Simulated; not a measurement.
An input:

```yaml
crystal:
  lattice:
    - [0.0, 2.7672963881, 2.7672963881]
    - [2.7672963881, 0.0, 2.7672963881]
    - [2.7672963881, 2.7672963881, 0.0]
  atoms:
    - { symbol: Mn, position: [0.125, 0.125, 0.125], spin: 3.544, spin_axis: [0, 0, 1] }
    - { symbol: Mn, position: [0.875, 0.875, 0.875], spin: -3.544, spin_axis: [0, 0, 1] }
hamiltonian:
  xc: r2scan
  pseudopotentials:
    kind: paw_fr
    paw:
      Mn: "pseudopotentials/Mn.paw"
basis:
  ecutwfc: 500
  fft_grid_basis: typed
kpoints:
  mp_grid: { grid: [10, 10, 10], shift: [0, 0, 0] }
magnetization:
  noncollinear: true
  spin_orbit: true
scf:
  occupations: { method: fermi_dirac, width: 0.05 }
```

Output

```
Engine: dft, x86_64-unknown-linux-gnu
Pseudopotentials: kind: paw_fr
Pseudopotential: Mn, paw_fr, valence charge 15, recommended cutoff 500 eV (meta_gga) 
Functional definition: r2SCAN
  parameter k0 = 0.174
  parameter k1 = 0.065
  parameter a1 = 4.9479
  exchange = r2scan_x(k0 = k0, k1 = k1, a1 = a1)
  correlation = r2scan_c
Crystal: 2 atoms, lattice volume = 42.384 Å³
Basis set: ecut = 500 eV, 1067 PW (Γ), exchange–correlation on 120×120×120 points (64 copies of the dense FFT grid, shifted against one another)
Bands: 38, of which v1, the nominal top of the filled ones, is band 30 counted from 1 (29 counted from 0)
Symmetry: 8 space group operations + 8 with time reversal
Magnetic group: BNS 141.556 (UNI 1216), of the structure as read, at distance tolerance 3.5e-5 Å
k-points: 158 of 1000
Projection manifold: j_resolved (fully-relativistic pseudo-atomic orbitals)
Non-local potential: Mn, projectors of the file, l = 0: 3, l = 1: 4, l = 2: 6, l = 3: 2
PAW form: soft (Blöchl's): semilocal exchange-correlation on the pseudo side does not see the compensation charge
PAW frozen core: Mn, regenerated for the run's functional (the file was generated under x = pbe(κ = 0.804, μ = 0.2195149727645171), c = pbe(β = 0.06672455060314922))
PAW one-centre angular grid: Mn, 590 points (default); XC on 224 Gauss nodes
Initial density: superposition of atomic densities (chi_scale 0.1, normalization cell)
Starting moments: Σ|m| = 7.088 μB on 2 of 2 sites
Initial wavefunctions: pseudopotential atomic-orbital guess
Functional: x = r2scan, c = r2scan; τ floored in thin density (d = 2e-4 eV/Å³)
iter 1 solved again at ethr=1.58e-3 eV; its pass at ethr=3.10e-3 eV (dr2=4.75e-1 eV) is discarded
SCF iter   1: F=—  HF=-7802.199575 eV  |F-HF|=—  |Δ(HF+E_count)|=         —  Δρ=4.12e-2  dr2=4.60e-1  dr2_τ=3.49e-2  dr2_m=1.65e-1  ethr=1.58e-3  |M|=3.03e-15 ∫|m|=7.19e0 μB  |m|>n=0.0e0 m-floor=0.0e0 τ_xc=0.0e0  β_m=1.00  ⟨swp⟩=1.0  Hψ=37722  notcnv=0
spin=Noncollinear: Kerker preconditioning applied to the charge; magnetization (m_x, m_y, m_z) channels mix plain (no charge-response kernel on spin).
SCF iter   2: F=—  HF=-7802.666689 eV  |F-HF|=—  |Δ(HF+E_count)|=   4.67e-1  Δρ=2.11e-2  dr2=1.89e-1  dr2_τ=2.33e-3  dr2_m=2.72e-2  ethr=1.53e-3  |M|=1.20e-15 ∫|m|=7.48e0 μB  |m|>n=0.0e0 m-floor=0.0e0 τ_xc=3.7e-3  β_m=1.00  ⟨swp⟩=2.0  Hψ=9534  notcnv=0  κ⁻¹=1.0e0(r=1)
SCF iter   3: F=—  HF=-7802.881914 eV  |F-HF|=—  |Δ(HF+E_count)|=   2.15e-1  Δρ=1.19e-2  dr2=5.55e-2  dr2_τ=4.29e-4  dr2_m=3.31e-3  ethr=6.32e-4  |M|=1.12e-16 ∫|m|=7.58e0 μB  |m|>n=0.0e0 m-floor=0.0e0 τ_xc=3.7e-3  β_m=1.00  ⟨swp⟩=2.3  Hψ=10119  notcnv=0  κ⁻¹=2.0e-2(r=2)
SCF iter   4: F=—  HF=-7803.044962 eV  |F-HF|=—  |Δ(HF+E_count)|=   1.63e-1  Δρ=5.00e-3  dr2=4.70e-3  dr2_τ=2.48e-4  dr2_m=1.23e-3  ethr=1.85e-4  |M|=8.92e-17 ∫|m|=7.63e0 μB  |m|>n=0.0e0 m-floor=0.0e0 τ_xc=3.4e-3  β_m=1.00  ⟨swp⟩=2.7  Hψ=11647  notcnv=0  κ⁻¹=8.7e-4(r=3)
SCF iter   5: F=—  HF=-7803.135562 eV  |F-HF|=—  |Δ(HF+E_count)|=   9.06e-2  Δρ=2.75e-3  dr2=2.01e-3  dr2_τ=2.75e-5  dr2_m=7.35e-4  ethr=1.57e-5  |M|=4.91e-16 ∫|m|=7.67e0 μB  |m|>n=0.0e0 m-floor=0.0e0 τ_xc=3.1e-3  β_m=1.00  ⟨swp⟩=2.0  Hψ=12064  notcnv=0  κ⁻¹=5.4e-5(r=4)
SCF iter   6: F=—  HF=-7803.182654 eV  |F-HF|=—  |Δ(HF+E_count)|=   4.71e-2  Δρ=2.12e-3  dr2=3.74e-4  dr2_τ=1.15e-5  dr2_m=4.35e-4  ethr=6.72e-6  |M|=1.78e-16 ∫|m|=7.70e0 μB  |m|>n=0.0e0 m-floor=0.0e0 τ_xc=3.2e-3  β_m=1.00  ⟨swp⟩=2.0  Hψ=12232  notcnv=0  κ⁻¹=2.6e-5(r=5)
SCF iter   7: F=—  HF=-7803.208958 eV  |F-HF|=—  |Δ(HF+E_count)|=   2.63e-2  Δρ=1.36e-3  dr2=8.01e-5  dr2_τ=6.80e-6  dr2_m=1.79e-4  ethr=1.25e-6  |M|=1.20e-15 ∫|m|=7.72e0 μB  |m|>n=0.0e0 m-floor=0.0e0 τ_xc=3.1e-3  β_m=0.30  ⟨swp⟩=2.0  Hψ=12056  notcnv=0
Mixer restart at iter 7: flushing history
spin-set hold released at iteration 7 (site moments contracting): the magnetisation degrees of freedom join the quasi-Newton model from the next iteration; the mixer history was flushed
SCF iter   8: F=—  HF=-7803.225883 eV  |F-HF|=—  |Δ(HF+E_count)|=   1.69e-2  Δρ=1.98e-3  dr2=1.12e-4  dr2_τ=6.35e-6  dr2_m=3.81e-4  ethr=2.67e-7  |M|=2.41e-15 ∫|m|=7.73e0 μB  |m|>n=0.0e0 m-floor=0.0e0 τ_xc=3.1e-3  β_m=0.30  ⟨swp⟩=2.0  Hψ=10980  notcnv=0  κ⁻¹=1.0e0(r=1)
SCF iter   9: F=—  HF=-7803.208964 eV  |F-HF|=—  |Δ(HF+E_count)|=   1.69e-2  Δρ=1.68e-3  dr2=1.69e-4  dr2_τ=5.11e-6  dr2_m=2.75e-4  ethr=2.67e-7  |M|=1.67e-15 ∫|m|=7.72e0 μB  |m|>n=0.0e0 m-floor=0.0e0 τ_xc=3.1e-3  β_m=0.30  ⟨swp⟩=2.0  Hψ=11032  notcnv=0  κ⁻¹=1.6e-1(r=2)
SCF iter  10: F=—  HF=-7803.218004 eV  |F-HF|=—  |Δ(HF+E_count)|=   9.04e-3  Δρ=1.60e-3  dr2=1.12e-4  dr2_τ=4.15e-6  dr2_m=2.50e-4  ethr=2.67e-7  |M|=8.03e-16 ∫|m|=7.73e0 μB  |m|>n=0.0e0 m-floor=0.0e0 τ_xc=3.1e-3  β_m=0.30  ⟨swp⟩=2.0  Hψ=11016  notcnv=0  κ⁻¹=8.6e-3(r=3)
SCF iter  11: F=—  HF=-7803.239585 eV  |F-HF|=—  |Δ(HF+E_count)|=   2.16e-2  Δρ=6.44e-4  dr2=6.41e-6  dr2_τ=4.55e-7  dr2_m=4.03e-5  ethr=2.67e-7  |M|=1.18e-15 ∫|m|=7.76e0 μB  |m|>n=0.0e0 m-floor=0.0e0 τ_xc=3.1e-3  β_m=0.30  ⟨swp⟩=2.9  Hψ=12679  notcnv=0  κ⁻¹=8.3e-4(r=4)
SCF iter  12: F=—  HF=-7803.243110 eV  |F-HF|=—  |Δ(HF+E_count)|=   3.52e-3  Δρ=1.83e-4  dr2=1.61e-6  dr2_τ=6.04e-8  dr2_m=3.26e-6  ethr=2.14e-8  |M|=4.91e-16 ∫|m|=7.78e0 μB  |m|>n=0.0e0 m-floor=0.0e0 τ_xc=3.1e-3  β_m=0.30  ⟨swp⟩=3.0  Hψ=16030  notcnv=0  κ⁻¹=1.2e-4(r=5)
SCF iter  13: F=—  HF=-7803.243645 eV  |F-HF|=—  |Δ(HF+E_count)|=   5.35e-4  Δρ=6.33e-5  dr2=4.81e-7  dr2_τ=1.44e-8  dr2_m=3.90e-7  ethr=5.38e-9  |M|=8.48e-16 ∫|m|=7.79e0 μB  |m|>n=0.0e0 m-floor=0.0e0 τ_xc=3.1e-3  β_m=0.30  ⟨swp⟩=3.0  Hψ=15416  notcnv=0  κ⁻¹=1.0e-5(r=6)
SCF iter  14: F=—  HF=-7803.243660 eV  |F-HF|=—  |Δ(HF+E_count)|=   1.49e-5  Δρ=4.83e-5  dr2=3.18e-7  dr2_τ=1.14e-8  dr2_m=2.27e-7  ethr=1.60e-9  |M|=7.58e-16 ∫|m|=7.79e0 μB  |m|>n=0.0e0 m-floor=0.0e0 τ_xc=3.1e-3  β_m=0.30  ⟨swp⟩=2.0  Hψ=10822  notcnv=0  κ⁻¹=1.0e-5(r=7)
SCF iter  15: F=—  HF=-7803.243697 eV  |F-HF|=—  |Δ(HF+E_count)|=   3.67e-5  Δρ=7.03e-6  dr2=1.02e-8  dr2_τ=4.24e-10  dr2_m=4.39e-9  ethr=3.33e-10  |M|=4.02e-16 ∫|m|=7.79e0 μB  |m|>n=0.0e0 m-floor=0.0e0 τ_xc=3.1e-3  β_m=0.30  ⟨swp⟩=2.0  Hψ=18593  notcnv=0  κ⁻¹=1.4e-6(r=8)
SCF iter  16: F=—  HF=-7803.243698 eV  |F-HF|=—  |Δ(HF+E_count)|=   1.14e-6  Δρ=8.37e-6  dr2=3.16e-9  dr2_τ=1.86e-10  dr2_m=6.81e-9  ethr=3.39e-11  |M|=2.19e-15 ∫|m|=7.79e0 μB  |m|>n=0.0e0 m-floor=0.0e0 τ_xc=3.1e-3  β_m=0.30  ⟨swp⟩=3.2  Hψ=16052  notcnv=0  κ⁻¹=1.2e-6(r=8)
SCF iter  17: F=—  HF=-7803.243699 eV  |F-HF|=—  |Δ(HF+E_count)|=   8.84e-7  Δρ=4.25e-6  dr2=8.99e-10  dr2_τ=5.27e-11  dr2_m=1.76e-9  ethr=1.05e-11  |M|=4.46e-16 ∫|m|=7.79e0 μB  |m|>n=0.0e0 m-floor=0.0e0 τ_xc=3.1e-3  β_m=0.30  ⟨swp⟩=4.0  Hψ=16766  notcnv=0  κ⁻¹=2.1e-7(r=8)
SCF iter  18: F=-7803.243699 eV  HF=-7803.243699 eV  |F-HF|=1.67e-7  |Δ(HF+E_count)|=   2.20e-7  Δρ=2.02e-6  dr2=6.08e-10  dr2_τ=2.56e-11  dr2_m=3.96e-10  ethr=3.00e-12  |M|=1.16e-15 ∫|m|=7.79e0 μB  |m|>n=0.0e0 m-floor=0.0e0 τ_xc=3.1e-3  ⟨swp⟩=4.0  Hψ=16612  notcnv=0
SCF 1 converged in 18 iterations: F = -7803.243699 eV  dr2 = 6.08e-10
SCF converged after 18 iterations
Stability not checked: this state was not tested for a lower state beside it, because the mixer in use, unlike msr1, does not test its closes by its own steps (another_mixer; see scf.mixing.algorithm and scf.lower_state_search)
Magnetization: |M| = 0.0000 μB,  M = (+0.0000, +0.0000, +0.0000) μB
Absolute magnetization: 7.7896 μB (∫|m|, with the PAW one-centre terms)
  site 0: m = (-0.0000, +0.0000, +3.5410) μB, |m| = 3.5410 μB  (R = 0.99 Å)
  site 1: m = (+0.0000, +0.0000, -3.5410) μB, |m| = 3.5410 μB  (R = 0.99 Å)
Free energy (F): -7803.243699 eV
Harris-Foulkes:  -7803.243699 eV  (|F-HF|=1.67e-7)
Internal energy: -7803.233827 eV  (E = F + TS)
E sigma→0 (E₀):  -7803.238763 eV
Entropy (-TS):   -0.009873 eV (-4.936 meV/atom)
Fermi energy:    9.408823 eV
--- Per-component energies (eV) ---
  E_band       = -701.854468
  E_kinetic    = 599.784328
  E_local      = -4948.883446  (includes V_loc(G=0)·N_el)
  E_nonlocal   = 497.327263
  E_hartree    = 2041.345656
  E_xc         = -214.715012
  E_vxc        = -317.435286  (∫ρ·V_xc dr)
  E_paw        = -2624.124669  (= ΣΔE_a)
  E_vpaw       = -638.090940  (= ΣTr[D̂ρ^β])
  E_aug_tail   = -0.000009  (compensation charges beyond the density's cutoff)
  E_vtau       = 22.753777  (kinetic-family band-sum trace: ∫τ·v_τ [+ j·A + Jᵃ·Aᵃ] dr)
  E_ewald      = -3153.402008
  E_core_change = -0.565930  (= ΣΔE_core)
  E_smearing   = -0.009873  (= −TS)
  E_closure    = 0.000000  (closes the sum)
  Σ components = -7803.243699   (vs F -7803.243699, Δ=0.00e0)
```

Command:

```sh
dft run input.yaml --threads 1 --pin off --max-ram 3584MiB --backend cpu --events-out ev --progress --plain --runs-dir out
```

On 1 thread of Intel(R) Xeon(R) Platinum 8259CL CPU @ 2.50GHz (Skylake/Cascade Lake) (shared host) this took about 320 s of wall time and 320 s of CPU time.
